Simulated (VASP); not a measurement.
## Input and output of a VASP PBE single-point calculation on CuCl (rocksalt)

INCAR

```
NSW = 0
ENCUT = 520
LREAL = .FALSE.
EDIFF = 1E-7
ISIF = 2
LCHARG = .FALSE.
SIGMA = 0.02
ISMEAR = -1
IBRION = -1
NELM = 120
PREC = Accurate
LWAVE = .FALSE.
NBANDS = 16
LASPH = .TRUE.
GGA = PE
```

KPOINTS

```
KPOINTS created by Atomic Simulation Environment
0
Gamma
8 8 8
0 0 0
```

KPOINTS_OPT

```
special points
6
Reciprocal
0.0000000000 0.0000000000 0.0000000000 1
0.5000000000 0.0000000000 0.5000000000 1
0.5000000000 0.2500000000 0.7500000000 1
0.3750000000 0.3750000000 0.7500000000 1
0.5000000000 0.5000000000 0.5000000000 1
0.6250000000 0.2500000000 0.6250000000 1
```

POSCAR

```
Cu Cl
 1.0000000000000000
    -0.0000000000000000    2.5407719085678253    2.5407719085678253
     2.5407719085678253   -0.0000000000000000    2.5407719085678253
     2.5407719085678253    2.5407719085678253    0.0000000000000000
 Cu  Cl
   1   1
Cartesian
  0.0000000000000000  0.0000000000000000  0.0000000000000000
  2.5407719085678249  2.5407719085678249  2.5407719085678249
```

VASP ran with the recommended PBE PAW datasets (18 valence electrons in the cell).

Command

```
mpirun -np 1 vasp_std
```

OSZICAR

```
N       E                     dE             d eps       ncg     rms          rms(c)
DAV:   1     0.104753652801E+03    0.10475E+03   -0.86435E+03   960   0.144E+03
DAV:   2     0.194754091188E+01   -0.10281E+03   -0.93489E+02  1016   0.262E+02
DAV:   3    -0.599138025071E+01   -0.79389E+01   -0.77973E+01  1200   0.735E+01
DAV:   4    -0.615719247031E+01   -0.16581E+00   -0.16568E+00  1120   0.101E+01
DAV:   5    -0.616288364569E+01   -0.56912E-02   -0.56910E-02  1352   0.211E+00    0.775E+00
DAV:   6    -0.603198917440E+01    0.13089E+00   -0.10258E+00  1160   0.246E+01    0.382E+00
DAV:   7    -0.598726015943E+01    0.44729E-01   -0.39974E-01  1008   0.148E+01    0.249E+00
DAV:   8    -0.598222595050E+01    0.50342E-02   -0.13043E-02  1512   0.256E+00    0.718E-01
DAV:   9    -0.598213358830E+01    0.92362E-04   -0.27289E-03  1400   0.851E-01    0.139E-01
DAV:  10    -0.598211039164E+01    0.23197E-04   -0.18168E-04  1464   0.224E-01    0.649E-02
DAV:  11    -0.598213174717E+01   -0.21356E-04   -0.61238E-05  1472   0.157E-01    0.343E-02
DAV:  12    -0.598213112018E+01    0.62699E-06   -0.52139E-06  1384   0.301E-02    0.204E-02
DAV:  13    -0.598213117876E+01   -0.58577E-07   -0.21987E-06  1432   0.236E-02    0.383E-03
DAV:  14    -0.598213102267E+01    0.15609E-06   -0.18025E-07   776   0.565E-03    0.184E-03
DAV:  15    -0.598213098804E+01    0.34626E-07   -0.34606E-08   568   0.301E-03
   1 F= -.59821310E+01 E0= -.59821306E+01  d E =-.692772E-06
       N       E                     dE             ncg
DAV:   1     0.180541713030E+04   -0.30966E+04      200
DAV:   2     0.117273316959E+04   -0.63268E+03      240
DAV:   3     0.113204517340E+04   -0.40688E+02      240
DAV:   4     0.113121383645E+04   -0.83134E+00      248
DAV:   5     0.113119244259E+04   -0.21394E-01      288
DAV:   6     0.113119215419E+04   -0.28840E-03      248
DAV:   7     0.113119215321E+04   -0.98178E-06      288
DAV:   8     0.113119215321E+04   -0.37403E-08      176
```

From OUTCAR

```
k-points           NKPTS =     29   k-points in BZ     NKDIM =     29   number of bands    NBANDS=     16

   NELECT =      18.0000    total number of electrons

   dimension x,y,z NGX =    28 NGY =   28 NGZ =   28
   dimension x,y,z NGXF=    56 NGYF=   56 NGZF=   56

  energy-cutoff  :      520.00
  volume of cell :       32.80
      direct lattice vectors                 reciprocal lattice vectors
     0.000000000  2.540771909  2.540771909    -0.196790589  0.196790589  0.196790589
     2.540771909  0.000000000  2.540771909     0.196790589 -0.196790589  0.196790589
     2.540771909  2.540771909  0.000000000     0.196790589  0.196790589 -0.196790589

 k-points in reciprocal lattice and weights: KPOINTS created by Atomic Simulation Env
   0.00000000  0.00000000  0.00000000       0.002
   0.12500000  0.00000000  0.00000000       0.016
   0.25000000  0.00000000  0.00000000       0.016
   0.37500000  0.00000000  0.00000000       0.016
   0.50000000  0.00000000  0.00000000       0.008
   0.12500000  0.12500000  0.00000000       0.012
   0.25000000  0.12500000  0.00000000       0.047
   0.37500000  0.12500000  0.00000000       0.047
   ...

 E-fermi :   6.0069

 k-point     1 :       0.0000    0.0000    0.0000
  band No.  band energies     occupation
      1     -11.5730      2.00000
      2       2.1559      2.00000
      3       2.1559      2.00000
      4       2.1559      2.00000
      5       4.1232      2.00000
      6       4.1232      2.00000
      7       4.1232      2.00000
      8       4.1570      2.00000
      9       4.1570      2.00000
     10       6.1620      0.00085
     11      15.2555      0.00000
     12      15.2555      0.00000
     13      15.2555      0.00000
     14      18.3065      0.00000
     15      18.3065      0.00000
     16      18.3875      0.00000

 k-point     2 :       0.1250    0.0000    0.0000
  band No.  band energies     occupation
      1     -11.4658      2.00000
      2       1.2803      2.00000
      3       1.8923      2.00000
      4       1.8923      2.00000
      5       4.1821      2.00000
      6       4.1821      2.00000
      7       4.2255      2.00000
      8       4.4709      2.00000
      9       4.4709      2.00000
     10       7.0125      0.00000
     11      14.0826      0.00000
     12      15.0491      0.00000
     13      15.0491      0.00000
     14      16.6075      0.00000
     15      16.6075      0.00000
     16      18.1335      0.00000

 k-point     3 :       0.2500    0.0000    0.0000
  band No.  band energies     occupation
      1     -11.1883      2.00000
      2      -0.1685      2.00000
      3       1.4337      2.00000
      4       1.4337      2.00000
      5       4.3202      2.00000
      6       4.3202      2.00000
      7       4.3756      2.00000
      8       5.0729      2.00000
      9       5.0730      2.00000
     10       8.3940      0.00000
     11      12.6998      0.00000
     12      13.6708      0.00000
     13      13.6708      0.00000
     14      17.0677      0.00000
     15      17.0677      0.00000
     16      17.8059      0.00000

 k-point     4 :       0.3750    0.0000    0.0000
  band No.  band energies     occupation
      1     -10.8776      2.00000
      2      -1.3013      2.00000
      3       1.0902      2.00000
      4       1.0902      2.00000
      5       4.4646      2.00000
      6       4.4646      2.00000
      7       4.5502      2.00000
      8       5.5910      2.00000
      9       5.5910      2.00000
     10       8.9607      0.00000
     11      12.3390      0.00000
     12      12.4611      0.00000
     13      12.4611      0.00000
     14      18.1623      0.00000
     15      18.4509      0.00000
     16      18.4509      0.00000

 k-point     5 :       0.5000    0.0000    0.0000
  band No.  band energies     occupation
      1     -10.7367      2.00000
      2      -1.7304      2.00000
      3       0.9671      2.00000
      4       0.9671      2.00000
      5       4.5262      2.00000
      6       4.5262      2.00000
      7       4.6412      2.00000
      8       5.8008      1.99993
      9       5.8008      1.99993
     10       8.9065      0.00000
     11      12.0055      0.00000
     12      12.0056      0.00000
     13      12.4841      0.00000
     14      18.8661      0.00000
     15      19.4716      0.00000
     16      19.4716      0.00000

 k-point     6 :       0.1250    0.1250    0.0000
  band No.  band energies     occupation
      1     -11.4318      2.00000
      2       1.0860      2.00000
      3       1.8860      2.00000
      4       1.8860      2.00000
      5       4.0579      2.00000
      6       4.1858      2.00000
      7       4.3363      2.00000
      8       4.3363      2.00000
      9       4.5322      2.00000
     10       7.3657      0.00000
     11      14.2205      0.00000
     12      14.4310      0.00000
     13      15.0588      0.00000
     14      15.0588      0.00000
     15      18.5220      0.00000
     16      19.5448      0.00000

 k-point     7 :       0.2500    0.1250    0.0000
  band No.  band energies     occupation
      1     -11.2150      2.00000
      2       0.1172      2.00000
      3       1.4463      2.00000
      4       1.5380      2.00000
      5       4.0998      2.00000
      6       4.3198      2.00000
      7       4.4570      2.00000
      8       4.6201      2.00000
      9       4.9652      2.00000
     10       8.5392      0.00000
     11      12.5420      0.00000
     12      13.3404      0.00000
     13      14.5896      0.00000
     14      15.6958      0.00000
     15      18.2364      0.00000
     16      19.3854      0.00000

 k-point     8 :       0.3750    0.1250    0.0000
  band No.  band energies     occupation
      1     -10.9170      2.00000
      2      -0.9183      2.00000
      3       0.9853      2.00000
      4       1.1692      2.00000
      5       4.2593      2.00000
      6       4.4833      2.00000
      7       4.5707      2.00000
      8       5.0695      2.00000
      9       5.4318      2.00000
     10       9.3663      0.00000
     11      11.1980      0.00000
     12      13.0856      0.00000
     13      13.5064      0.00000
     14      16.8112      0.00000
     15      19.1232      0.00000
     16      19.4393      0.00000

 k-point     9 :       0.5000    0.1250    0.0000
  band No.  band energies     occupation
      1     -10.7154      2.00000
      2      -1.5119      2.00000
      3       0.7463      2.00000
      4       0.9675      2.00000
      5       4.4408      2.00000
      6       4.5394      2.00000
      7       4.6258      2.00000
      8       5.5049      2.00000
      9       5.5277      2.00000
     10       9.5606      0.00000
     11      10.6900      0.00000
     12      12.6343      0.00000
     13      13.4055      0.00000
     14      18.0828      0.00000
     15      19.6202      0.00000
     16      20.4425      0.00000

 k-point    10 :      -0.3750    0.1250    0.0000
  band No.  band energies     occupation
      1     -10.7599      2.00000
      2      -1.3898      2.00000
      3       0.7779      2.00000
      4       0.9871      2.00000
      5       4.4730      2.00000
      6       4.4889      2.00000
      7       4.6015      2.00000
      8       5.2210      2.00000
      9       5.7663      1.99999
     10       9.6548      0.00000
     11      10.9588      0.00000
     12      12.4095      0.00000
     13      13.2465      0.00000
     14      18.1679      0.00000
     15      18.9473      0.00000
     16      20.3310      0.00000

 k-point    11 :      -0.2500    0.1250    0.0000
  band No.  band energies     occupation
      1     -11.0153      2.00000
      2      -0.6157      2.00000
      3       1.0863      2.00000
      4       1.2137      2.00000
      5       4.3378      2.00000
      6       4.3781      2.00000
      7       4.5300      2.00000
      8       4.7911      2.00000
      9       5.5854      2.00000
     10       9.2810      0.00000
     11      11.9073      0.00000
     12      13.0217      0.00000
     13      13.0305      0.00000
     14      16.6174      0.00000
     15      18.9210      0.00000
     16      19.2809      0.00000

 k-point    12 :      -0.1250    0.1250    0.0000
  band No.  band energies     occupation
      1     -11.3030      2.00000
      2       0.4480      2.00000
      3       1.5729      2.00000
      4       1.5879      2.00000
      5       4.2174      2.00000
      6       4.2920      2.00000
      7       4.3565      2.00000
      8       4.4478      2.00000
      9       5.0492      2.00000
     10       8.0491      0.00000
     11      13.4429      0.00000
     12      13.5886      0.00000
     13      14.3512      0.00000
     14      15.7006      0.00000
     15      17.7590      0.00000
     16      19.2879      0.00000

 ...

  Total        0.4279890      0.4279890      0.4279890      0.0000000      0.0000000     -0.0000000
  in kB       20.9033630     20.9033630     20.9033630      0.0000000      0.0000000     -0.0000000
  external PRESSURE =      20.9033630 kB  Pullay stress =       0.0000000 kB

 POSITION                                       TOTAL-FORCE (eV/Angst)
 -----------------------------------------------------------------------------------
      0.00000      0.00000      0.00000         0.000000     -0.000000      0.000000
      2.54077      2.54077      2.54077        -0.000000      0.000000     -0.000000
 -----------------------------------------------------------------------------------
    total drift:                                0.000000      0.000000      0.000000

  FREE ENERGIE OF THE ION-ELECTRON SYSTEM (eV)
  ---------------------------------------------------
  free  energy   TOTEN  =        -5.9821309880 eV

  energy  without entropy=       -5.9821302953  energy(sigma->0) =       -5.98213064
```

```json
{
 "gap between bands v and c": "0.36 eV",
 "least direct gap": "1.79 eV",
 "pressure": "2.1 GPa"
}
```

Band v is the last that the valence electrons fill when counted band by band, and c is the next.

The run took about 22 s on one core of a shared host (Intel Xeon Platinum 8488C) and held 0.17 GiB at most.
